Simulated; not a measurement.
Fluorite CaF₂, relaxed with r2SCAN in a plane-wave code. The symmetry is Fm-3m (No. 225, cubic); conventional cell a = 5.439 Å, 13.41 Å³ an atom. Ca has 8 F at 2.36 Å; F has 4 Ca at 2.36 Å.

The axes x, y and z are those of this cell:
```
Ca F
1.0
     0.00000    2.71959    2.71959
     2.71959    0.00000    2.71959
     2.71959    2.71959    0.00000
Ca F
1 2
Cartesian
  0.0000 0.0000 0.0000
  1.3598 1.3598 1.3598
  4.0794 4.0794 4.0794
```

Unstrained: PBE gives an indirect gap of 7.376 eV, from X to Γ; the least direct gap is 7.633 eV at Γ. The r2SCAN gap is indirect, 8.032 eV (X to Γ), below the direct gap of 8.293 eV at Γ. HSE06 gives an indirect gap of 9.449 eV, from X to Γ; the least direct gap is 9.719 eV at Γ. Meshes: PBE 8×8×8, r2SCAN 8×8×8, HSE06 6×6×6. Strains are changes of length per length. After each strain the atoms were relaxed again with r2SCAN within the symmetry that the strain leaves, so tilts or polar shifts that break it weren't tested; points keep the names that they have in the unstrained zone. No spin polarisation and no zero-point or thermal motion.

Q: For epitaxial +5.0 % in the xy plane, how far does the free direction move, and what happens to the gap?

A: The normal strain at zero normal stress is -2.40 %, 0.48 of the in-plane strain with the sign turned. PBE: the gap goes from 7.376 to 6.573 eV (-0.803 eV). r2SCAN: the gap goes from 8.032 to 7.222 eV (-0.810 eV). HSE06: the gap goes from 9.449 to 8.622 eV (-0.827 eV).

Q: One strain changed the r2SCAN stress by xx +3.05, yy +3.05, zz +3.05, xy -1.52, xz -1.52, yz -1.52 GPa (compression positive) and the gap by +0.185 eV (PBE), +0.189 eV (r2SCAN), +0.199 eV (HSE06). Which kind of strain was it, and roughly how large?

A: Epitaxial -3.0 % in the plane normal to [111], free normal strain +3.16 %. The pattern of the stress gives the kind; the size needs the stiffness, so it is an estimate.

Q: Estimate what isotropic +0.5 % on every length does to the gap.

A: PBE: the gap goes from 7.376 to 7.286 eV (-0.090 eV). r2SCAN: the gap goes from 8.032 to 7.942 eV (-0.090 eV). HSE06: the gap goes from 9.449 to 9.354 eV (-0.095 eV). The r2SCAN energy rises by 0.8 meV an atom.

Q: Estimate what isotropic -5.0 % on every length does to the gap.

A: PBE: the gap goes from 7.376 to 8.357 eV (+0.981 eV). r2SCAN: the gap goes from 8.032 to 9.012 eV (+0.980 eV). HSE06: the gap goes from 9.449 to 10.492 eV (+1.043 eV). The r2SCAN energy rises by 101.0 meV an atom.

Q: One strain changed the r2SCAN stress by xx -1.29, yy -1.29, zz -4.84 GPa (compression positive) and the gap by -0.252 eV (PBE), -0.254 eV (r2SCAN), -0.262 eV (HSE06). Which kind of strain was it, and roughly how large?

A: Uniaxial +3.0 % along z, other directions held. The pattern of the stress gives the kind; the size needs the stiffness, so it is an estimate.

The meshes of the hybrids are coarse, so their gaps aren't converged to the digits shown.

Wall time of the runs with 3 atoms in the input: PBE single point (6 runs), 0.8 to 1.7 s each; r2SCAN single point (6 runs), 1.9 to 3.5 s each; HSE06 single point (6 runs), 28 to 48 s each. They ran on 2 threads (processor not recorded). This isn't a like-for-like benchmark. The program was a development build.
